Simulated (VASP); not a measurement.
Here is a VASP 6.6.1 calculation.

File INCAR:

```
SYSTEM = KI
AGGAC = 0.0
ALGO = Normal
EDIFF = 1E-7
EDIFFG = -0.005
ENCUT = 520
GGA = ML
IBRION = 2
ISIF = 2
ISMEAR = 0
LASPH = .TRUE.
LCHARG = .FALSE.
LREAL = .FALSE.
LUSE_VDW = .TRUE.
LWAVE = .FALSE.
NELM = 80
NSW = 60
PREC = Accurate
SIGMA = 0.01
ZAB_VDW = -1.8867
```

The input KPOINTS:

```
k-points
0
G
  1 1 1
  0 0 0
```

POSCAR

```
KI
1.0
    9.0000000000      0.0000000000      0.0000000000
    0.0000000000      9.0000000000      0.0000000000
    0.0000000000      0.0000000000     13.0000000000
K I
1 1
Cartesian
    4.5129999600      4.5209999700      5.0100780600
    4.5129999600      4.5209999700      8.0579219500
```

Potentials or basis: VASP PAW PBE potentials, release 64 (K_sv, I).

Launch:

```console
$ cat potpaw_PBE.64/K_sv/POTCAR potpaw_PBE.64/I/POTCAR > POTCAR
$ mpirun -np 1 vasp_gam > vasp.out
```

Problem. What does it give for the gap between the frontier levels?

Solution. 2.02 eV.

Problem. What does it give for the energy gained by relaxing?

Solution. 2.8 meV/atom.

Final structure:
```
K I
1.0
     9.00000    0.00000    0.00000
     0.00000    9.00000    0.00000
     0.00000    0.00000   13.00000
K I
1 1
Direct
  0.50144 0.50233 0.38319
  0.50144 0.50233 0.62204
```

Caveat: spin-orbit coupling is left out, which moves the levels of the heavy elements.

The vdW-DF2 relaxation behind this (2 atoms in its input) took 38 min on one MPI rank of Intel Xeon Platinum 8488C (Sapphire Rapids). The host was shared with other jobs.
